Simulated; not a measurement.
input.yaml

```yaml
crystal:
  lattice:
    - [3.9392869098, 0.0, 0.0]
    - [-1.9696434549, 3.4115225367, 0.0]
    - [0.0, 0.0, 2.3668448275]
  atoms:
    - { symbol: Ni, position: [1.0, 0.0, 0.0] }
    - { symbol: Ni, position: [0.3333333333, 0.6666666667, 0.5] }
    - { symbol: Ni, position: [0.6666666667, 0.3333333333, 0.5] }
hamiltonian:
  xc: r2scan
  pseudopotentials:
    kind: paw
    paw:
      Ni: "pseudopotentials/Ni.paw"
basis:
  ecutwfc: 500
  fft_grid_basis: typed
kpoints:
  mp_grid: { grid: [10, 10, 15], shift: [0, 0, 0] }
magnetization:
  spin_polarized: false
scf:
  occupations: { method: fermi_dirac, width: 0.1 }
  lower_state_search: "off"
output:
  stress: true
```

and its output:

```
Engine: dft, x86_64-unknown-linux-gnu
Pseudopotentials: kind: paw
Pseudopotential: Ni, paw, valence charge 18, recommended cutoff 500 eV (meta_gga) 
Functional definition: r2SCAN
  parameter k0 = 0.174
  parameter k1 = 0.065
  parameter a1 = 4.9479
  exchange = r2scan_x(k0 = k0, k1 = k1, a1 = a1)
  correlation = r2scan_c
Crystal: 3 atoms, lattice volume = 31.808 Å³
Basis set: ecut = 500 eV, 795 PW (Γ), exchange–correlation on 120×120×72 points (64 copies of the dense FFT grid, shifted against one another)
Bands: 33, of which v1, the nominal top of the filled ones, is band 27 counted from 1 (26 counted from 0)
Symmetry: 24 space group operations
Space group: P6/mmm (ITA 191), of the structure as read, at distance tolerance 3.2e-5 Å
k-points: 112 of 1500
Non-local potential: Ni, projectors of the file, l = 0: 3, l = 1: 2, l = 2: 3, l = 3: 1
PAW form: soft (Blöchl's): semilocal exchange-correlation on the pseudo side does not see the compensation charge
PAW frozen core: Ni, regenerated for the run's functional (the file was generated under x = pbe(κ = 0.804, μ = 0.2195149727645171), c = pbe(β = 0.06672455060314922))
PAW one-centre angular grid: Ni, 590 points (default); XC on 160 Gauss nodes
Initial density: superposition of atomic densities (neutral atoms: chi_scale 0, normalization atom), corrected by the library's trained network
Initial wavefunctions: pseudopotential atomic-orbital guess
Functional: x = r2scan, c = r2scan; τ floored in thin density (d = 2e-4 eV/Å³)
SCF iter   1: F=-17535.237327 eV  HF=-17535.132266 eV  |F-HF|=1.05e-1  |Δ(HF+E_count)|=         —  Δρ=2.43e-2  dr2=1.06e-1  dr2_τ=9.79e-2  ethr=1.77e-3  ⟨swp⟩=5.2  Hψ=12885  notcnv=0  defer=26
SCF iter   2: F=-17534.758063 eV  HF=-17535.313438 eV  |F-HF|=5.55e-1  |Δ(HF+E_count)|=   1.81e-1  Δρ=4.74e-2  dr2=5.83e-1  dr2_τ=3.87e-3  ethr=1.97e-4  ⟨swp⟩=2.3  Hψ=8688  notcnv=0  defer=39  recentre
SCF iter   3: F=-17534.014236 eV  HF=-17535.348844 eV  |F-HF|=1.33e0  |Δ(HF+E_count)|=   3.54e-2  Δρ=7.22e-2  dr2=1.43e0  dr2_τ=7.28e-3  ethr=1.97e-4  ⟨swp⟩=2.2  Hψ=6296  notcnv=0  defer=39
SCF iter   4: F=-17535.274473 eV  HF=-17535.295499 eV  |F-HF|=2.10e-2  |Δ(HF+E_count)|=   5.33e-2  Δρ=1.46e-2  dr2=4.01e-2  dr2_τ=6.87e-4  ethr=1.97e-4  ⟨swp⟩=2.0  Hψ=5480  notcnv=0  defer=41
SCF iter   5: F=-17535.288875 eV  HF=-17535.293450 eV  |F-HF|=4.58e-3  |Δ(HF+E_count)|=   2.05e-3  Δρ=4.98e-3  dr2=4.12e-3  dr2_τ=2.92e-4  ethr=7.42e-5  ⟨swp⟩=2.2  Hψ=6243  notcnv=0  defer=41
SCF iter   6: F=-17535.023889 eV  HF=-17535.302007 eV  |F-HF|=2.78e-1  |Δ(HF+E_count)|=   8.56e-3  Δρ=3.38e-2  dr2=3.05e-1  dr2_τ=1.95e-3  ethr=7.63e-6  ⟨swp⟩=2.0  Hψ=7519  notcnv=0  defer=41  recentre
SCF iter   7: F=-17535.289849 eV  HF=-17535.291582 eV  |F-HF|=1.73e-3  |Δ(HF+E_count)|=   1.04e-2  Δρ=4.55e-3  dr2=3.34e-3  dr2_τ=1.28e-5  ethr=7.63e-6  ⟨swp⟩=2.0  Hψ=7513  notcnv=0  defer=41
SCF iter   8: F=-17535.286914 eV  HF=-17535.291844 eV  |F-HF|=4.93e-3  |Δ(HF+E_count)|=   2.63e-4  Δρ=4.81e-3  dr2=5.87e-3  dr2_τ=2.55e-5  ethr=6.18e-6  ⟨swp⟩=1.6  Hψ=5434  notcnv=0  defer=41
SCF iter   9: F=-17535.291548 eV  HF=-17535.291732 eV  |F-HF|=1.84e-4  |Δ(HF+E_count)|=   1.13e-4  Δρ=9.03e-4  dr2=2.13e-4  dr2_τ=1.12e-6  ethr=6.18e-6  ⟨swp⟩=1.1  Hψ=4293  notcnv=0  defer=41
SCF iter  10: F=-17535.291686 eV  HF=-17535.291726 eV  |F-HF|=3.96e-5  |Δ(HF+E_count)|=   5.56e-6  Δρ=3.99e-4  dr2=4.22e-5  dr2_τ=1.47e-7  ethr=3.95e-7  ⟨swp⟩=1.2  Hψ=4320  notcnv=0  defer=41
SCF iter  11: F=-17535.291718 eV  HF=-17535.291723 eV  |F-HF|=5.48e-6  |Δ(HF+E_count)|=   2.70e-6  Δρ=1.51e-4  dr2=5.84e-6  dr2_τ=2.50e-8  ethr=7.82e-8  ⟨swp⟩=1.2  Hψ=3688  notcnv=0  defer=41
SCF iter  12: F=-17535.291723 eV  HF=-17535.291723 eV  |F-HF|=5.62e-8  |Δ(HF+E_count)|=   2.91e-7  Δρ=1.51e-5  dr2=6.20e-8  dr2_τ=4.39e-10  ethr=1.85e-10  ⟨swp⟩=4.7  Hψ=17542  notcnv=0
SCF 1 converged in 12 iterations: F = -17535.291723 eV  dr2 = 6.20e-8
SCF converged after 12 iterations
Free energy (F): -17535.291723 eV
Harris-Foulkes:  -17535.291723 eV  (|F-HF|=5.62e-8)
Internal energy: -17535.057294 eV  (E = F + TS)
E sigma→0 (E₀):  -17535.174508 eV
Entropy (-TS):   -0.234429 eV (-78.143 meV/atom)
Fermi energy:    18.365530 eV
--- Per-component energies (eV) ---
  E_band       = -896.844584
  E_kinetic    = 848.994899
  E_local      = -10240.874504  (includes V_loc(G=0)·N_el)
  E_nonlocal   = 1924.912717
  E_hartree    = 4291.158880
  E_xc         = -236.360634
  E_vxc        = -350.788395  (∫ρ·V_xc dr)
  E_paw        = -4935.506267  (= ΣΔE_a)
  E_vpaw       = -1687.368586  (= ΣTr[D̂ρ^β])
  E_aug_tail   = 0.000663  (compensation charges beyond the density's cutoff)
  E_vtau       = 25.955981  (kinetic-family band-sum trace: ∫τ·v_τ [+ j·A + Jᵃ·Aᵃ] dr)
  E_ewald      = -9186.482842
  E_core_change = -0.900206  (= ΣΔE_core)
  E_smearing   = -0.234429  (= −TS)
  E_closure    = -0.000000  (closes the sum)
  Σ components = -17535.291723   (vs F -17535.291723, Δ=0.00e0)
--- Stress (GPa, compression-positive) ---
        0.025438       0.000000      -0.000000
        0.000000       0.025438      -0.000000
       -0.000000      -0.000000      -0.094077
  P = ⅓ Tr σ = -0.0144 GPa (-0.144 kbar)
```

Command:

```sh
dft run input.yaml --threads 1 --pin off --max-ram 3584MiB --backend cpu --events-out ev --progress --plain --runs-dir out
```

On 1 thread of Intel(R) Xeon(R) Platinum 8259CL CPU @ 2.50GHz (Skylake/Cascade Lake) (shared host) this took about 34 s of wall time and 34 s of CPU time.
